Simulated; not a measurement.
The elements of this relaxed trial crystal are hidden behind letters.

```
lattice vectors (Å)
  -2.0494    2.0494    6.3437
   2.0494   -2.0494    6.3437
   2.0494    2.0494   -6.3437
fractional positions
X 0.0105 0.0105 0.0000
Z 0.7163 0.7163 0.0000
Z 0.3057 0.3057 0.0000
Q 0.4592 0.4592 0.0000
Q 0.1866 0.6866 0.5000
Q 0.6866 0.1866 0.5000
```

Computed with DFT PBE, scalar-relativistic, plane waves, PAW. The final run on the 6-atom cell used 420 eV, a Γ-centred 10×10×10 mesh, 0.10 eV smearing and no spin polarisation.

| Quantity | Value |
| --- | --- |
| Space group | I4mm (No. 107) |
| Conventional cell | a = 4.099 Å, c = 12.687 Å |
| Volume per atom | 17.76 Å³ |
| Density | 5.73 g/cm³ |
| Formation energy | −2.41 eV/atom |
| Gap on the 10×10×10 mesh of the 6-atom cell | 0 eV (a metal) |

Energies are uncorrected and count from the elements' standard states at the same level.

**Question.** X is an s-block element of period 6, Z is a d-block element of period 5 and Q is a p-block element of period 2. Which elements are they?

**Answer.** X = Ba, Z = Zr, Q = O, so the formula is BaZr2O3. Density times volume gives a mean mass of 5.73 × 17.76/1.6605 = 61.3 u per atom, and this set has 61.3 u. Ba has 8 O at 2.97–3.03 Å and 10 Zr at 3.73–3.90 Å; around Zr on its first site lie 4 O at 2.08 Å, 4 Zr at 3.11 Å, 1 O at 3.26 Å and 5 Ba at 3.73–3.90 Å; O on a site of symmetry 4mm has 1 Zr at 1.95 Å and 4 Ba at 2.97 Å; 2 more sites not described. Other sets within the hints have nearly the same mass, so mass alone doesn't settle it; this one was computed.

Symmetry constrained the relaxation, so the result can be a saddle point. Another cell of the same search, in Cmcm, lies 78 meV/atom lower, so this cell isn't the stable form at this level.

Wall times, where recorded: PBE single point (6 atoms), 40 s on one thread; PBE cell relaxation (3 runs, 6 to 12 atoms), 68 s to 5.5 min each on 1 to 4 threads. They ran on Arm Neoverse V2. Launch command of the longest: `dft run input.yaml --threads 1 --pin off --max-ram 2560MiB --backend cpu --events-out ev --progress --plain --runs-dir out`. The times give a sense of scale, and aren't a controlled comparison. The hosts were shared, so the times are rough. The program was a development build.
